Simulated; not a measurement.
³³S nuclear quadrupole resonance in Ga₂S₃

Cell: an entry of the Crystallography Open Database (COD) whose atoms were relaxed with PBE, the cell held.

```cif
data_Ga2S3
_symmetry_space_group_name_H-M 'Cc'
_symmetry_Int_Tables_number 9
_cell_length_a 11.1070
_cell_length_b 6.3950
_cell_length_c 7.0210
_cell_angle_alpha 90.000
_cell_angle_beta 121.170
_cell_angle_gamma 90.000
loop_
_atom_site_label
_atom_site_type_symbol
_atom_site_symmetry_multiplicity
_atom_site_Wyckoff_symbol
_atom_site_fract_x
_atom_site_fract_y
_atom_site_fract_z
Ga1 Ga 4 a 0.5415 0.9028 0.1242
Ga3 Ga 4 a 0.2001 0.9322 0.1158
S5 S 4 a 0.4923 0.5843 0.9804
S7 S 4 a 0.3385 0.9012 0.5026
S9 S 4 a 0.6770 0.0818 0.0098
```

One atom of each set is listed; the run and its k-mesh use a cell of 10 atoms with edges of 6.41, 6.41, 7.02 Å.

Method: Kohn–Sham DFT, PBEsol, plane waves and PAW, scalar-relativistic, 420 eV cutoff, Γ-centred 8×8×7 k-points, Fermi–Dirac smearing 0.02 eV.

³³S: I = 3/2, Q = -69.40 mb (year-2017 value). Static lattice, zero field.

Question: Predict the zero-field ³³S lines of each site.

Answer: For I = 3/2 there is one line, ν = (|C_Q|/2)(1 + η²/3)^½.

```tsv
site	atoms	V_zz (10²¹ V/m²)	C_Q (MHz)	η	line frequencies (MHz)
S5	2	-15.12	25.4	0.49	13.2
S7	2	-9.22	15.5	0.11	7.75
S9	2	-9.42	15.8	0.04	7.90
```

At S7 and S9 V_zz stands upright on the plane through its three neighbours (within 2°) in each case. At S5 V_zz stands upright on the plane of its two bonds (within 1°).

Run time: the run behind this (10 atoms in its input) took 49 s of wall time on 4 threads of Intel Xeon Platinum 8488C (Sapphire Rapids), with a peak memory of 1.3 GiB. The command was `dft run input.yaml --threads 4 --pin off --max-ram 8192MiB --backend cpu --events-out ev --progress --plain --runs-dir out`. The host was shared, so the time is rough. The program was a development build.
